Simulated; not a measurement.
## LaHg in the NaTl-type structure

Method: PBEsol, scalar-relativistic; no spin polarisation; PAW, 420 eV, 8×8×8 k-mesh, Gaussian smearing of 0.05 eV; PAW files: the program's generated set soft_2.

```
La Hg
1.0
     0.00000    3.72673    3.72673
     3.72673    0.00000    3.72673
     3.72673    3.72673    0.00000
La Hg
2 2
Cartesian
  5.5901 5.5901 5.5901
  3.7267 3.7267 3.7267
  0.0000 0.0000 0.0000
  1.8634 1.8634 1.8634
```

This is a trial structure; measured cells of the compound in the Crystallography Open Database are in space group Pm-3m.

The cell above was scaled in volume, its shape and atoms being fixed by the lattice's symmetry. Energies are counted from the cell above.

The cell is relaxed to zero pressure at this level.

```tsv
V (Å³/atom)	ΔE (meV/atom)	P from the stress (GPa)
24.844	8.27	2.61
25.362	2.00	1.23
25.879	0.00	0.00
26.397	1.82	-1.10
26.915	7.01	-2.07
```

Q: Do the energies and the pressures agree? Compare −ΔE/ΔV between neighbouring points (1 meV/Å³ = 0.1602 GPa) with the mean of their pressures.

A: 
```csv
interval (Å³/atom),−ΔE/ΔV (GPa),mean P (GPa)
24.84 to 25.36,1.9,1.9
25.36 to 25.88,0.6,0.6
25.88 to 26.40,-0.6,-0.6
26.40 to 26.91,-1.6,-1.6
```
They differ by 0.02 GPa at most.

Q: What do the two routes give for V0, B0 and B0′?

A: A third-order Birch–Murnaghan fit of the energies: V0 = 25.88 Å³/atom, B0 = 59 GPa, B0′ = 4.9. A polynomial of P in ln V, with B = −dP/d ln V at P = 0: V0 = 25.88 Å³/atom, B0 = 58 GPa, B0′ = 4.8.

B0·V0 = 58.8 GPa × 25.88 Å³ = 9.49 eV/atom sets the scale: near the minimum ΔE ≈ ½ B0 V0 x², with x = V/V0 − 1, and a pressure of 0.6 GPa squeezes the volume by about 1 %. At the ends of the curve: x = −4.0 % predicts 7.6 meV/atom and the run gives 8.3; x = +4.0 % predicts 7.6 meV/atom and the run gives 7.0. The lopsidedness is anharmonic: atoms resist being pushed together more than being pulled apart.

Scalar-relativistic only: spin–orbit splittings of the heavy atoms' levels are missing. The run is a metal.

Time and hardware: 5 of the runs behind this (PBEsol single point; inputs of 4 atoms) took 3.8 to 18 s of wall time each (median 4 s), on 4 threads of Arm Neoverse N1. Launch command: `dft run input.yaml --threads 4 --pin off --max-ram 4096MiB --backend cpu --events-out ev --progress --plain --runs-dir out`. The hosts were shared, and the program was a development build.
